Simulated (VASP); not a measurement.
# Adsorption of TaF5 on the (1 0 0) face of ZnSe

Does TaF5 stick to the (1 0 0) face of ZnSe, and does it stay whole? The molecule starts over a bridge site, flat. The start is a cell from a database of measured crystal structures.

Method: PBE with D3(BJ); plane waves and PAW (Zn, Se), in the first sound run; inputs show where later runs differ, in VASP 6.6.1.

**1. Starting point**

The cell holds 16 atoms: 8 Zn and 8 Se. Its edges and angles: a = 7.960 Å, b = 6.530 Å, c = 25.817 Å, α = 90.0°, β = 90.0°, γ = 90.0°. It derives from ZnSe. the (1 0 0) slab of ZnSe, cut from the database cell. Vacuum lies along c.

**2. Relaxing the slab**

The free atoms relax, while those held by selective dynamics keep their cut positions.

File INCAR:

```
SYSTEM = ZnSe
PREC = Normal
ENCUT = 400
EDIFF = 1E-05
NELM = 120
ISMEAR = 0
SIGMA = 0.05
LREAL = Auto
ALGO = Fast
GGA = PE
IVDW = 12
NBANDS = 89
LORBIT = 11
LWAVE = .FALSE.
LCHARG = .FALSE.
NCORE = 4
IBRION = 2
NSW = 40
ISIF = 2
EDIFFG = -0.03
POTIM = 0.4
MAXMIX = 40
IDIPOL = 3
LDIPOL = .TRUE.
DIPOL = 0.5 0.5 0.404
```

File POSCAR:

```
ZnSe
1.0
    7.9599990412      0.0000000000      0.0000000000
    0.0000000000      6.5300000000      0.0000000000
    0.0000000000      0.0000000000     25.8172075894
Zn Se
8 8
Selective dynamics
Direct
    0.5000000000      0.0000000000      0.3145189100  F F F
    0.0000000000      0.0000000000      0.3145189100  F F F
    0.7500000000      0.5000000000      0.3590212800  F F F
    0.2500000000      0.5000000000      0.3590212800  F F F
    0.7500000000      0.0000000000      0.4480260200  T T T
    0.2500000000      0.0000000000      0.4480260200  T T T
    0.0000000000      0.5000000000      0.4925283900  T T T
    0.5000000000      0.5000000000      0.4925283900  T T T
    0.5000000000      0.6150000000      0.3145189100  F F F
    0.0000000000      0.6150000000      0.3145189100  F F F
    0.7500000000      0.1150000000      0.3590212800  F F F
    0.2500000000      0.1150000000      0.3590212800  F F F
    0.7500000000      0.6150000000      0.4480260200  T T T
    0.2500000000      0.6150000000      0.4480260200  T T T
    0.0000000000      0.1150000000      0.4925283900  T T T
    0.5000000000      0.1150000000      0.4925283900  T T T
```

File KPOINTS:

```
Automatic mesh
0
Gamma
2 3 1
0 0 0
```

Potentials, in the order of the species: Zn and Se (PBE family, release 64).

Command:

```sh
$ mpirun -np 4 vasp_std
```

What it wrote:

```text
[banner, memory and clock lines left out]
running    4 mpi-ranks, on    1 nodes
 distrk:  each k-point on    4 cores,    1 groups
 distr:  one band on    4 cores,    1 groups

 POSCAR found type information on POSCAR ZnSe
 POSCAR found :  2 types and      16 ions
 LDA part: xc-table for (Slater+PW92), standard interpolation
 POSCAR, INCAR and KPOINTS ok, starting setup
 FFT: planning ... GRIDC
 FFT: planning ... GRID_SOFT
 FFT: planning ... GRID
 WAVECAR not read
 entering main loop
       N       E                     dE             d eps       ncg     rms          rms(c)
DAV:   1     0.852615664635E+03    0.85262E+03   -0.49148E+04   784   0.108E+03
DAV:   2     0.658042300353E+02   -0.78681E+03   -0.76313E+03   876   0.265E+02
DAV:   3    -0.425216331326E+02   -0.10833E+03   -0.10732E+03   808   0.986E+01
DAV:   4    -0.478198676417E+02   -0.52982E+01   -0.52809E+01   888   0.197E+01
DAV:   5    -0.479505932834E+02   -0.13073E+00   -0.13064E+00   824   0.293E+00    0.135E+01
RMM:   6    -0.443947444784E+02    0.35558E+01   -0.83622E+00   712   0.115E+01    0.105E+01
RMM:   7    -0.439974102935E+02    0.39733E+00   -0.34862E+00   712   0.639E+00    0.311E+00
RMM:   8    -0.440236138733E+02   -0.26204E-01   -0.60981E-01   723   0.265E+00    0.164E+00
RMM:   9    -0.440042664389E+02    0.19347E-01   -0.15717E-01   712   0.183E+00    0.765E-01
RMM:  10    -0.440034081774E+02    0.85826E-03   -0.33346E-02   718   0.885E-01    0.209E-01
RMM:  11    -0.440066672940E+02   -0.32591E-02   -0.85345E-03   718   0.288E-01    0.192E-01
RMM:  12    -0.440067709387E+02   -0.10364E-03   -0.30284E-03   721   0.261E-01    0.644E-02
RMM:  13    -0.440072801700E+02   -0.50923E-03   -0.75759E-04   714   0.831E-02    0.230E-02
RMM:  14    -0.440078354746E+02   -0.55530E-03   -0.19525E-04   712   0.390E-02    0.293E-02
RMM:  15    -0.440082801317E+02   -0.44466E-03   -0.12237E-04   613   0.323E-02    0.193E-02
RMM:  16    -0.440085176229E+02   -0.23749E-03   -0.73522E-05   654   0.379E-02    0.963E-03
RMM:  17    -0.440086737688E+02   -0.15615E-03   -0.18098E-05   460   0.938E-03    0.473E-03
RMM:  18    -0.440088302939E+02   -0.15653E-03   -0.19449E-05   449   0.997E-03    0.770E-03
RMM:  19    -0.440088653826E+02   -0.35089E-04   -0.22821E-06   394   0.436E-03    0.380E-03
RMM:  20    -0.440088949950E+02   -0.29612E-04   -0.18114E-06   340   0.331E-03    0.106E-03
RMM:  21    -0.440089088753E+02   -0.13880E-04   -0.61153E-07   255   0.262E-03    0.462E-04
RMM:  22    -0.440089163472E+02   -0.74719E-05   -0.48563E-07   221   0.250E-03
   1 F= -.47646336E+02 E0= -.47646336E+02  d E =-.476463E+02
 curvature:   0.00 expect dE= 0.000E+00 dE for cont linesearch  0.000E+00
 trial: gam= 0.00000 g(F)=  0.313E+00 g(S)=  0.000E+00 ort = 0.000E+00 (trialstep = 0.100E+01)
 search vector abs. value=  0.313E+00
 bond charge predicted
       N       E                     dE             d eps       ncg     rms          rms(c)
DAV:   1    -0.442436092626E+02   -0.23470E+00   -0.37914E+01   767   0.198E+01    0.123E+00
RMM:   2    -0.442829213090E+02   -0.39312E-01   -0.45782E-01   712   0.232E+00    0.658E-01
RMM:   3    -0.442892525684E+02   -0.63313E-02   -0.62909E-02   713   0.895E-01    0.385E-01
RMM:   4    -0.442897544667E+02   -0.50190E-03   -0.14474E-02   721   0.488E-01    0.348E-01
RMM:   5    -0.442896312468E+02    0.12322E-03   -0.82650E-03   712   0.350E-01    0.127E-01
RMM:   6    -0.442899843458E+02   -0.35310E-03   -0.10890E-03   712   0.136E-01    0.563E-02
RMM:   7    -0.442898795760E+02    0.10477E-03   -0.33317E-04   714   0.711E-02    0.235E-02
RMM:   8    -0.442899768998E+02   -0.97324E-04   -0.13018E-04   666   0.379E-02    0.265E-02
RMM:   9    -0.442900367197E+02   -0.59820E-04   -0.47748E-05   573   0.314E-02    0.628E-03
RMM:  10    -0.442900572002E+02   -0.20480E-04   -0.90171E-06   425   0.945E-03    0.192E-03
RMM:  11    -0.442900658282E+02   -0.86280E-05   -0.22589E-06   411   0.484E-03
   2 F= -.47921907E+02 E0= -.47921907E+02  d E =-.275571E+00
[... from here on, the cycles between the ionic steps are left out ...]
   3 F= -.48314611E+02 E0= -.48314611E+02  d E =-.668275E+00
   4 F= -.48441299E+02 E0= -.48441299E+02  d E =-.126688E+00
   5 F= -.48507673E+02 E0= -.48507673E+02  d E =-.193061E+00
   6 F= -.48593972E+02 E0= -.48593972E+02  d E =-.862992E-01
   7 F= -.48628069E+02 E0= -.48628069E+02  d E =-.120396E+00
   8 F= -.48599572E+02 E0= -.48599572E+02  d E =-.918989E-01
   9 F= -.48632696E+02 E0= -.48632696E+02  d E =-.125023E+00
  10 F= -.48660068E+02 E0= -.48660068E+02  d E =-.273722E-01
  11 F= -.48660233E+02 E0= -.48660233E+02  d E =-.275373E-01
  12 F= -.48673232E+02 E0= -.48673232E+02  d E =-.129995E-01
  13 F= -.48677382E+02 E0= -.48677382E+02  d E =-.171488E-01
  14 F= -.48677579E+02 E0= -.48677579E+02  d E =-.173459E-01
  15 F= -.48681990E+02 E0= -.48681990E+02  d E =-.441074E-02
  16 F= -.48682152E+02 E0= -.48682152E+02  d E =-.457343E-02
  17 F= -.48685495E+02 E0= -.48685495E+02  d E =-.334252E-02
  18 F= -.48686047E+02 E0= -.48686047E+02  d E =-.389485E-02
  19 F= -.48686114E+02 E0= -.48686114E+02  d E =-.396199E-02
  20 F= -.48688633E+02 E0= -.48688633E+02  d E =-.251915E-02
  21 F= -.48694197E+02 E0= -.48694197E+02  d E =-.808294E-02
  22 F= -.48687876E+02 E0= -.48687876E+02  d E =-.176179E-02
  23 F= -.48694864E+02 E0= -.48694864E+02  d E =-.875001E-02
  24 F= -.48698785E+02 E0= -.48698785E+02  d E =-.392121E-02
  25 F= -.48700423E+02 E0= -.48700423E+02  d E =-.555885E-02
  26 F= -.48701955E+02 E0= -.48701955E+02  d E =-.709058E-02
  27 F= -.48706151E+02 E0= -.48706151E+02  d E =-.419656E-02
  28 F= -.48706429E+02 E0= -.48706429E+02  d E =-.447405E-02
  29 F= -.48707799E+02 E0= -.48707799E+02  d E =-.137021E-02
  30 F= -.48707882E+02 E0= -.48707882E+02  d E =-.145362E-02
  31 F= -.48708943E+02 E0= -.48708943E+02  d E =-.106086E-02
  32 F= -.48710601E+02 E0= -.48710601E+02  d E =-.271868E-02
 curvature: -11.97 expect dE=-0.208E-02 dE for cont linesearch -0.356E-05
 trial: gam= 0.22194 g(F)=  0.174E-03 g(S)=  0.000E+00 ort =-0.321E-04 (trialstep = 0.214E+01)
 search vector abs. value=  0.330E-03
 bond charge predicted
       N       E                     dE             d eps       ncg     rms          rms(c)
DAV:   1    -0.450732428772E+02   -0.68202E-03   -0.19441E-01   776   0.132E+00    0.703E-02
RMM:   2    -0.450731006500E+02    0.14223E-03   -0.15613E-03   699   0.130E-01    0.624E-02
RMM:   3    -0.450732758637E+02   -0.17521E-03   -0.27878E-04   661   0.528E-02    0.304E-02
RMM:   4    -0.450733960747E+02   -0.12021E-03   -0.69656E-05   591   0.262E-02    0.138E-02
RMM:   5    -0.450734147668E+02   -0.18692E-04   -0.25885E-05   472   0.144E-02    0.119E-02
RMM:   6    -0.450734233267E+02   -0.85599E-05   -0.74810E-06   411   0.979E-03
  33 F= -.48710890E+02 E0= -.48710890E+02  d E =-.288618E-03
 trial-energy change:   -0.000289  1 .order   -0.000283   -0.000357   -0.000210
 step:   5.2003(harm=  5.2003)  dis= 0.00498  next Energy=   -48.711035 (dE=-0.433E-03)
 reached required accuracy - stopping structural energy minimisation
```

Elapsed: 6.6 min, on 4 MPI ranks of Intel Xeon 6975P-C (Granite Rapids), shared host; peak memory 1.1 GiB; 26 min of CPU time.

Lines that name or quote the potential files are left out of all logs, and their timing lines are given in words.

OUTCAR, selected parts (step 2):

```text
ion  position               nearest neighbor table
   1  0.500  0.000  0.315-  11 2.42  12 2.42   9 2.51
   2  0.000  0.000  0.315-  11 2.42  12 2.42  10 2.51
   3  0.750  0.500  0.359-   9 2.42  10 2.42  13 2.42  11 2.51
   4  0.250  0.500  0.359-   9 2.42  10 2.42  14 2.42  12 2.51
   5  0.750  0.000  0.448-  15 2.42  16 2.42  11 2.42  13 2.51
   6  0.250  0.000  0.448-  15 2.42  16 2.42  12 2.42  14 2.51
   7  0.000  0.500  0.493-  13 2.42  14 2.42  15 2.51
   8  0.500  0.500  0.493-  13 2.42  14 2.42  16 2.51
   9  0.500  0.615  0.315-   3 2.42   4 2.42   1 2.51
  10  0.000  0.615  0.315-   3 2.42   4 2.42   2 2.51
  11  0.750  0.115  0.359-   1 2.42   2 2.42   5 2.42   3 2.51
  12  0.250  0.115  0.359-   1 2.42   2 2.42   6 2.42   4 2.51
  13  0.750  0.615  0.448-   7 2.42   8 2.42   3 2.42   5 2.51
  14  0.250  0.615  0.448-   7 2.42   8 2.42   4 2.42   6 2.51
  15  0.000  0.115  0.493-   5 2.42   6 2.42   7 2.51
  16  0.500  0.115  0.493-   5 2.42   6 2.42   8 2.51

  LATTYP: Found a simple orthorhombic cell.
 ALAT       =     6.5300000000
 B/A-ratio  =     1.2189891334
 C/A-ratio  =     3.9536305650

 Subroutine GETGRP returns: Found  4 space group operations
 (whereof  2 operations were pure point group operations)

The static configuration has the point symmetry C_1h.
 The point group associated with its full space group is C_2v.

 Found      4 irreducible k-points:

   k-points           NKPTS =      4   k-points in BZ     NKDIM =      4   number of bands    NBANDS=     89

   dimension x,y,z NGX =    40 NGY =   32 NGZ =  126
   dimension x,y,z NGXF=    80 NGYF=   64 NGZF=  252

   ENCUT  =  400.0 eV  29.40 Ry    5.42 a.u.  12.98 10.65 42.10*2*pi/ulx,y,z

   NELECT =     144.0000    total number of electrons

 k-points in reciprocal lattice and weights: Automatic mesh
   0.00000000  0.00000000  0.00000000       0.167
   0.50000000  0.00000000  0.00000000       0.167
   0.00000000  0.33333333  0.00000000       0.333
   0.50000000  0.33333333  0.00000000       0.333

 Edisp (eV)   -3.63804

 dipolmoment           0.000000      0.000000      0.106912 electrons x Angstroem

 average (electrostatic) potential at core
       1 -42.5243       2 -42.5243       3 -41.8787       4 -41.8787       5 -42.1353
       6 -42.1353       7 -42.3826       8 -42.3826       9 -60.3214      10 -60.3214
      11 -61.3035      12 -61.3035      13 -61.1340      14 -61.1340      15 -60.7120
      16 -60.7120

 E-fermi :  -3.0867

 k-point     1 :       0.0000    0.0000    0.0000
  band No.  band energies     occupation
    ...
     68      -4.0971      2.00000
     69      -4.0188      2.00000
     70      -3.8253      2.00000
     71      -3.6263      2.00000
     72      -3.3717      2.00000
     73      -2.1145      0.00000
     74      -1.4048      0.00000
     75      -0.9144      0.00000
     76      -0.2185      0.00000
     77      -0.0203      0.00000
    ...

 k-point     2 :       0.5000    0.0000    0.0000
  band No.  band energies     occupation
    ...
     68      -4.4396      2.00000
     69      -4.2834      2.00000
     70      -4.2834      2.00000
     71      -3.7548      2.00000
     72      -3.7548      2.00000
     73      -1.5020      0.00000
     74      -1.5020      0.00000
     75       0.0315      0.00000
     76       0.0315      0.00000
     77       0.4937      0.00000
    ...

 k-point     3 :       0.0000    0.3333    0.0000
  band No.  band energies     occupation
    ...
     68      -4.2965      2.00000
     69      -4.0578      2.00000
     70      -3.9526      2.00000
     71      -3.8055      2.00000
     72      -3.6338      2.00000
     73      -1.5514      0.00000
     74      -1.4945      0.00000
     75      -0.6815      0.00000
     76      -0.1998      0.00000
     77      -0.1626      0.00000
    ...

 Edisp (eV)   -3.63747

  Total       1.94829    -3.07999    -1.44643     0.00000     1.46801     0.00000
  in kB       2.32610    -3.67726    -1.72692     0.00000     1.75269     0.00000
  external pressure =       -1.03 kB  Pullay stress =        0.00 kB

  energy-cutoff  :      400.00
  volume of cell :     1341.95
      direct lattice vectors                 reciprocal lattice vectors
     7.959999041  0.000000000  0.000000000     0.125628156  0.000000000  0.000000000
     0.000000000  6.530000000  0.000000000     0.000000000  0.153139357  0.000000000
     0.000000000  0.000000000 25.817207589     0.000000000  0.000000000  0.038733856

 POSITION                                       TOTAL-FORCE (eV/Angst)
 -----------------------------------------------------------------------------------
      3.98000      0.00000      8.12000         0.000000     -1.149496      0.909052
      0.00000      0.00000      8.12000         0.000000     -1.149496      0.909052
      5.97000      3.26500      9.26893         0.000000      0.234552     -0.043744
      1.99000      3.26500      9.26893         0.000000      0.234552     -0.043744
      5.97000      6.47886     11.68216         0.000000     -0.024884      0.001201
      1.99000      6.47886     11.68216         0.000000     -0.024884      0.001201
      0.00000      2.79869     12.23456         0.000000     -0.004205      0.011133
      3.98000      2.79869     12.23456         0.000000     -0.004205      0.011133
      3.98000      4.01595      8.12000         0.000000      0.429193     -0.586021
      0.00000      4.01595      8.12000         0.000000      0.429193     -0.586021
      5.97000      0.75095      9.26893         0.000000      0.525765     -0.278274
      1.99000      0.75095      9.26893         0.000000      0.525765     -0.278274
      5.97000      3.99312     11.65818         0.000000     -0.006859      0.006740
      1.99000      3.99312     11.65818         0.000000     -0.006859      0.006740
      0.00000      0.56795     12.93969         0.000000     -0.004065     -0.020086
      3.98000      0.56795     12.93969         0.000000     -0.004065     -0.020086
 -----------------------------------------------------------------------------------
    total drift:                               -0.000000     -0.011144     -0.109628

  FREE ENERGIE OF THE ION-ELECTRON SYSTEM (eV)
  ---------------------------------------------------
  free  energy   TOTEN  =       -48.7108897452 eV

  energy  without entropy=      -48.7108897452  energy(sigma->0) =      -48.71088975

 reached required accuracy - stopping structural energy minimisation

 vacuum level on the upper side and lower side of the slab         2.063         1.688

 total charge
# of ion       s       p       d       tot
------------------------------------------
    1        0.553   0.350   9.779  10.682
    2        0.553   0.350   9.779  10.682
    3        0.535   0.447   9.783  10.765
    4        0.535   0.447   9.783  10.765
    5        0.534   0.426   9.782  10.743
    6        0.534   0.426   9.782  10.743
    7        0.578   0.421   9.777  10.776
    8        0.578   0.421   9.777  10.776
    9        1.444   2.386   0.023   3.852
   10        1.444   2.386   0.023   3.852
   11        1.443   2.404   0.030   3.876
   12        1.443   2.404   0.030   3.876
   13        1.438   2.433   0.032   3.903
   14        1.438   2.433   0.032   3.903
   15        1.454   2.382   0.028   3.865
   16        1.454   2.382   0.028   3.865
--------------------------------------------------
tot         15.958  22.497  78.469 116.925

[... 1 further part left out ...]
```

CONTCAR:

```
ZnSe
   1.00000000000000
     7.9599990411999997    0.0000000000000000    0.0000000000000000
     0.0000000000000000    6.5300000000000002    0.0000000000000000
     0.0000000000000000    0.0000000000000000   25.8172075893999988
  Zn              Se
     8     8
Selective dynamics
Direct
     0.5000000000000000    0.0000000000000000    0.3145189099999968   F   F   F
     0.0000000000000000    0.0000000000000000    0.3145189099999968   F   F   F
     0.7500000000000000    0.5000000000000000    0.3590212800000003   F   F   F
     0.2500000000000000    0.5000000000000000    0.3590212800000003   F   F   F
     0.7500000000000000    0.9921683060217110    0.4524952067292815   T   T   T
     0.2500000000000000    0.9921683060217110    0.4524952067292815   T   T   T
     0.0000000000000000    0.4285890843582054    0.4738916432553490   T   T   T
     0.5000000000000000    0.4285890843582053    0.4738916432553490   T   T   T
     0.5000000000000000    0.6150000000000020    0.3145189099999968   F   F   F
     0.0000000000000000    0.6150000000000020    0.3145189099999968   F   F   F
     0.7500000000000000    0.1150000000000020    0.3590212800000003   F   F   F
     0.2500000000000000    0.1150000000000020    0.3590212800000003   F   F   F
     0.7500000000000000    0.6115043900076594    0.4515663493016849   T   T   T
     0.2500000000000000    0.6115043900076594    0.4515663493016849   T   T   T
     0.0000000000000000    0.0869756529296048    0.5012040014068220   T   T   T
     0.5000000000000000    0.0869756529296048    0.5012040014068220   T   T   T
```

The gap is read on the k-mesh alone, so it is an upper bound where the band edges lie off the mesh. The run keeps the 2 symmetry operations of its start, so it cannot find a distortion of lower symmetry.

Step by step (22 of 33):

| step | energy less that of the first step (eV) | largest force (eV/Å) |
| --- | --- | --- |
| 1 | 0.0000 | 1.4148 |
| 3 | -0.6683 | 0.7614 |
| 4 | -0.7950 | 0.4537 |
| 6 | -0.9476 | 0.2775 |
| 7 | -0.9817 | 0.2215 |
| 9 | -0.9864 | 0.3114 |
| 10 | -1.0137 | 0.1947 |
| 12 | -1.0269 | 0.1395 |
| 13 | -1.0310 | 0.1405 |
| 15 | -1.0357 | 0.0713 |
| 16 | -1.0358 | 0.1031 |
| 18 | -1.0397 | 0.1325 |
| 19 | -1.0398 | 0.1055 |
| 21 | -1.0479 | 0.0947 |
| 22 | -1.0415 | 0.2431 |
| 24 | -1.0524 | 0.1047 |
| 25 | -1.0541 | 0.0925 |
| 27 | -1.0598 | 0.0663 |
| 28 | -1.0601 | 0.0791 |
| 30 | -1.0615 | 0.0851 |
| 31 | -1.0626 | 0.0617 |
| 33 | -1.0646 | 0.0249 |

The atoms that moved most (Å):

| atom | dx | dy | dz | length |
| --- | --- | --- | --- | --- |
| Zn7 | 0.000 | -0.466 | -0.481 | 0.670 |
| Zn8 | 0.000 | -0.466 | -0.481 | 0.670 |
| Se16 | 0.000 | -0.183 | 0.224 | 0.289 |
| Se15 | 0.000 | -0.183 | 0.224 | 0.289 |
| Zn5 | 0.000 | -0.051 | 0.115 | 0.126 |
| Zn6 | 0.000 | -0.051 | 0.115 | 0.126 |
| Se14 | 0.000 | -0.023 | 0.091 | 0.094 |
| Se13 | 0.000 | -0.023 | 0.091 | 0.094 |

Final coordinates:

```xyz
16
Lattice="7.9600 0.0000 0.0000 0.0000 6.5300 0.0000 0.0000 0.0000 25.8172" Properties=species:S:1:pos:R:3
Zn    3.9800    0.0000    8.1200
Zn    0.0000    0.0000    8.1200
Zn    5.9700    3.2650    9.2689
Zn    1.9900    3.2650    9.2689
Zn    5.9700   -0.0511   11.6822
Zn    1.9900   -0.0511   11.6822
Zn    0.0000    2.7987   12.2346
Zn    3.9800    2.7987   12.2346
Se    3.9800    4.0160    8.1200
Se    0.0000    4.0160    8.1200
Se    5.9700    0.7510    9.2689
Se    1.9900    0.7510    9.2689
Se    5.9700    3.9931   11.6582
Se    1.9900    3.9931   11.6582
Se    0.0000    0.5680   12.9397
Se    3.9800    0.5680   12.9397
```

A gap read on the k-mesh alone can miss the band edges.

This step gave:

```yaml
electronic_cycles: 298
electrons: 144
free_energy_toten: -48.71 eV
fermi_energy: -3.087 eV
metallic: no
dipole_moment: 0, 0, 0.1069 e·Å
gap_on_the_k_mesh: 1.257 eV
least_direct_gap_on_the_k_mesh: 1.257 eV
```

The run ended after 33 ionic steps, 1.065 eV below its first step, once the forces on the free atoms met EDIFFG = -0.03.

VASP counts the dipole in electrons times Å, so a positive number points the physical dipole along −c.

[end of part 1 of 11]

[Lines on the potential files, build, host, timing and source positions are cut from VASP's logs without a mark.]

[Logs are printed without paths, hosts, clocks, repeated set-up lines and the standing remarks that a program may print on its own settings, such as how far it seeks lower states.]

[Hosts, paths, dates, database ids (printed as entryN), source tags and the programs' standing remarks are cut or masked in the printed files.]

[Runs that stopped without an error message from VASP are left out.]

[In band tables of VASP the shares of atoms and orbitals are scaled to a sum of 1 inside the atoms' spheres.]
